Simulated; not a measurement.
**Ba₃W: rattling a relaxed structure**

Theory: DFT PBE, scalar-relativistic, plane waves, PAW. Settings: cutoff 420 eV, Γ-centred mesh 8×8×8 on the computed 4-atom cell, Gaussian smearing of 0.10 eV; no spin polarisation.

The cell below (4 atoms, Pm-3m (No. 221)) is relaxed within its symmetry. It is a trial structure, and others of Ba₃W can lie lower.

```
CELL_PARAMETERS angstrom
6.08875 0.00000 0.00000
0.00000 6.08875 0.00000
0.00000 0.00000 6.08875
ATOMIC_POSITIONS crystal
Ba 0.50000 0.00000 0.00000
Ba 0.00000 0.50000 0.00000
Ba 0.00000 0.00000 0.50000
W 0.00000 0.00000 0.00000
```

For the test a repeat of it with 8 atoms was strained at random by about 1.5 %, the atoms were moved at random (σ = 0.10 Å), and all was relaxed without symmetry on a coarse k mesh with 0.1 eV smearing.

For metals, differences of a few meV/atom aren't resolved. Spin–orbit coupling is left out.

(1) Does it come back?

Answers

(1) It returns to Pm-3m (No. 221), within 1 meV/atom of the start's energy. So it is a local minimum, stable against the distortions that fit this cell and this draw; softer or longer ones aren't excluded.

Cost: 3 runs of about 7.2 core-minutes in all, on Intel Xeon Processor @ 2.70GHz (shared hosts).